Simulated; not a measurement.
Suppose HgPt takes space group P-6m2 (No. 187), with Hg on 1a; Pt on 1d. A trial structure of HgPt was built thus: close-packed layers stacked AB (elements of the layers in order: Hg Pt).

Theory: DFT PBE, scalar-relativistic, plane waves, PAW. Cutoff 420 eV, Γ-centred mesh, Gaussian smearing, no spin polarisation.

Formation energies are uncorrected and refer to the elements' standard structures at the same level. The references include crystalline Hg.

Question: Predict the relaxed structure.

Answer:

Space group P-6m2 (No. 187). a = 3.036 Å, b = 3.036 Å, c = 4.585 Å, α = 90.00°, β = 90.00°, γ = 120.00°
```
atom  site  symmetry       x       y       z
  Hg    1a      -6m2  0.0000  0.0000  0.0000
  Pt    1d      -6m2  0.3333  0.6667  0.5000
```

Around Hg lie 6 Pt at 2.89 Å and 6 Hg at 3.04 Å; around Pt lie 6 Hg at 2.89 Å and 6 Pt at 3.04 Å. Another local minimum with the same sites may exist.

Question: Where does its energy lie, and is it a metal?

Answer: The formation energy is +0.11 eV/atom. The gap on the 24×24×12 mesh of the 2-atom cell is 0 eV (a metal). The separate elements lie lower, so it is unstable against them.

The last run used Gaussian smearing of 0.10 eV. Spin–orbit coupling, which can matter for Hg and Pt, is left out. Symmetry constrained the relaxation, so the result can be a saddle point.

Wall time of the runs with 2 atoms in the input, where recorded: PBE single point, 1.3 s; PBE cell relaxation (2 runs), 7.4 to 82 s each. They ran on one thread of Intel Xeon Platinum 8488C (Sapphire Rapids). This isn't a like-for-like benchmark. The hosts were shared, and the program was a development build.
